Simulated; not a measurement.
Level of theory: DFT PBE, scalar-relativistic, plane waves, PAW. All cells share a 420 eV cutoff and Γ-centred k meshes spaced about 0.3 Å⁻¹ or finer (0.25 for metals, 2π included). No spin polarisation.

Temperature and zero-point effects are left out.

Two relaxed structures of Sn2H3Br:

1.

```xyz
6
Lattice="5.8094 0.0000 0.0000 0.0000 4.8064 0.0000 -0.0586 0.0000 6.1296" Properties=species:S:1:pos:R:3 pbc="T T T"
Sn    0.1391    0.0000    5.7917
Sn    1.6475    2.4032    0.0589
H     4.7389    0.0000    0.8353
H     5.2432    0.0000    4.2186
H     3.1936    2.4032    5.5388
Br    2.2205    2.4032    2.5644
```

2.

```xyz
6
Lattice="5.2622 0.0000 0.0000 -2.6311 4.5572 0.0000 0.0000 0.0000 5.4000" Properties=species:S:1:pos:R:3 pbc="T T T"
Sn    2.6311    1.5191    4.1521
Sn    0.0000    3.0382    1.2480
H     2.6311    0.0000    0.0000
H     1.3156    2.2786    0.0000
H    -1.3156    2.2786    0.0000
Br    0.0000    0.0000    2.7000
```

Question: Which is lower in energy, and by how much?

Answer: Cell 2 is lower, by 14 meV/atom. Cell 1 has space group Pm (No. 6), 28.5 Å³/atom and a gap of 1.48 eV on its mesh; cell 2 has space group P-3m1 (No. 164), 21.6 Å³/atom and a gap of 0.84 eV. Counting Br or H atoms around Sn (for each partner element, those within 1.25 times its shortest distance or 1.15 times the sum of covalent radii, where it is the nearest in units of that sum or under 1.3), cell 1 has Sn 2 and cell 2 has Sn 3. Both come from trial cells of a structure search, whose lowest cell (P3m1, 31.5 Å³/atom) lies 91 meV/atom below the lower of the two.

Weakly bound directions are ill-defined at this level, which has no dispersion term (Pm, P-3m1), and this can change margins and order among such cells. Kohn–Sham gaps at this level usually fall short of measured ones. With hydrogen, zero-point motion can shift such differences by 10 meV/atom or more. With atoms moved at random, cell 2 came back. Cell 1 had no clear such test and can be a saddle point. Some structure types and database cells were kept out of the candidates from the start, so a known form may be missing.

Cost: 3 of the runs behind this (PBE cell relaxation; inputs of 6 atoms) needed 38 s to 2 min of wall time each, on one thread of Intel Xeon at 2.5 GHz (Skylake/Cascade Lake). Launch command: `dft run input.yaml --threads 1 --pin off --max-ram 2560MiB --backend cpu --events-out ev --progress --plain --runs-dir out`. The hosts were shared, and the program was a development build.
